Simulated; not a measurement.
**MgF2: a single-point run**

Wanted: a converged single-point run for MgF2, and a check of what comes out. The structure is shown as the input types it. The cell is built on a prototype (fluorite) and needn't be the phase found in nature.

Program: an electronic-structure code. Level of theory: density functional or hybrid calculation with the settings of its input, plane waves (as first typed). These are calculated values, not measurements.

1 further run of the same task is left out (it didn't finish).

## Step 1: Starting point

Symmetry: Fm-3m, No. 225, cubic system. The conventional cell has a = 4.923 Å, b = 4.923 Å, c = 4.923 Å, α = 90.00°, β = 90.00°, γ = 90.00°. Mg (site symmetry m-3m) has 8 F at 2.13 Å as nearest neighbours. F (site symmetry -43m) is surrounded by 4 Mg at 2.13 Å.

As a file:

```xyz
3
Lattice="0.0000 2.4613 2.4613 2.4613 0.0000 2.4613 2.4613 2.4613 0.0000" Properties=species:S:1:pos:R:3 pbc="T T T"
Mg    0.0000    0.0000    0.0000
F     1.2307    1.2307    1.2307
F     3.6920    3.6920    3.6920
```

## Step 2: Running it

File input.yaml:

```yaml
crystal:
  lattice:
    - [0.0, 2.4613375095, 2.4613375095]
    - [2.4613375095, 0.0, 2.4613375095]
    - [2.4613375095, 2.4613375095, 0.0]
  atoms:
    - { symbol: Mg, position: [0.0, 0.0, 0.0] }
    - { symbol: F, position: [0.25, 0.25, 0.25] }
    - { symbol: F, position: [0.75, 0.75, 0.75] }
kpoints:
  mp_grid: { grid: [2, 4, 6] }
hamiltonian:
  xc: pbesol
scf:
  occupations: { method: fixed }
  n_extra_bands: 4
output:
  forces: true
  stress: true
  eigenvalues: true
```

Started as:

```bash
$ dft run input.yaml --threads 4 --pin off --max-ram 3686MiB --backend cpu --events-out ev --progress --plain --runs-dir out
```

What happens when this is run?

The run converged and reported no error, with warnings (symmetry narrowed by mesh). Its log warns: «crystal.symmetry: narrowed to the stabiliser of the k-point mesh — unitary ops 48 → 4; excluded 44 operations that carry a point of the 2×4×6 mesh (shift [0, 0 ...»

In the input, kpoints.mp_grid.grid is [2, 4, 6]. The mesh has lower symmetry than the crystal, so equivalent directions are sampled differently.

To check: set kpoints.mp_grid.grid to [6, 6, 6].

Time and hardware: of two timed runs behind this (inputs of 3 atoms), the shorter needed 0.83 s of wall time and the longer 0.92 s, on 4 threads (processor not recorded). Of these: PBEsol single point, 0.83 s. The program was a development build.
